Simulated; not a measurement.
## K2Te (antifluorite) under strain

Antifluorite K2Te, relaxed with r2SCAN in a PAW code. Space group Fm-3m (No. 225), cubic; conventional cell a = 8.182 Å, 45.64 Å³ an atom. Te is surrounded by 8 K at 3.54 Å; K is surrounded by 4 Te at 3.54 Å.

The axes x, y and z are those of this cell:
```
CELL_PARAMETERS angstrom
0.00000 4.09087 4.09087
4.09087 0.00000 4.09087
4.09087 4.09087 0.00000
ATOMIC_POSITIONS crystal
Te 0.00000 0.00000 0.00000
K 0.25000 0.25000 0.25000
K 0.75000 0.75000 0.75000
```

Unstrained: With PBE the valence top lies at L and the conduction bottom at Γ, 2.183 eV higher; the smallest vertical gap, at Γ, is 2.235 eV. With r2SCAN the valence top lies at L and the conduction bottom at Γ, 2.591 eV higher; the smallest vertical gap, at Γ, is 2.645 eV. HSE06 gives an indirect gap of 2.935 eV, from L to Γ; the least direct gap is 2.981 eV at Γ. Meshes: PBE 6×6×6, r2SCAN 6×6×6, HSE06 4×4×4. Strains are changes of length per length, and xy shears are angles. After each strain the atoms were relaxed again with r2SCAN within the symmetry that the strain leaves, so tilts or polar shifts that break it weren't tested; points keep the names that they have in the unstrained zone. No spin polarisation and no zero-point or thermal motion.

Changes of the least gap in eV (an overlap counts as a negative gap):
```csv
strain,volume change (%),space group,PBE,r2SCAN,HSE06,"energy rise, r2SCAN (meV/atom)"
"biaxial +1.9 % in x and y, z held",+3.8,I4/mmm,-0.104,-0.105,-0.114,3.3
isotropic +0.49 % on every length,+1.5,Fm-3m,-0.035,-0.034,-0.038,0.4
"xy shear, engineering strain (angle) +5.35 %",-0.1,Immm,-0.057,-0.057,-0.055,2.8
```

Biaxial +1.9 % in x and y, z held. HSE06: the gap goes from 2.935 to 2.821 eV (-0.114 eV). Stress change with r2SCAN, compression positive: xx -0.59, yy -0.59, zz -0.31 GPa.

Isotropic +0.49 % on every length. HSE06: the gap goes from 2.935 to 2.897 eV (-0.038 eV). Stress change with r2SCAN, compression positive: xx -0.20, yy -0.20, zz -0.20 GPa. For HSE06, dE_g/d ln V = -2.6 eV over this step.

Xy shear, engineering strain (angle) +5.35 %. HSE06: the gap goes from 2.935 to 2.880 eV (-0.055 eV). Stress change with r2SCAN, compression positive: xx 0.00, yy 0.00, zz +0.02, xy -0.37 GPa.

Spin-orbit coupling is left out, which matters wherever the heavy atoms make up the band edges.

The meshes of the hybrids are coarse, so their gaps aren't converged to the digits shown.

Wall-clock times with 3 atoms in the input: PBE single point (4 runs), 2.1 to 5.1 s each; r2SCAN single point (4 runs), 4.8 to 12 s each; HSE06 single point (4 runs), 73 s to 1.7 min each. They ran on 2 to 4 threads of Arm Neoverse N1 (where recorded). Launch command of the longest: `dft run input.yaml --threads 4 --pin off --max-ram 3686MiB --backend cpu --events-out ev --progress --plain --runs-dir out`. Each time covers all that its run computed. Some hosts were shared, so the times are rough. The program was a development build.
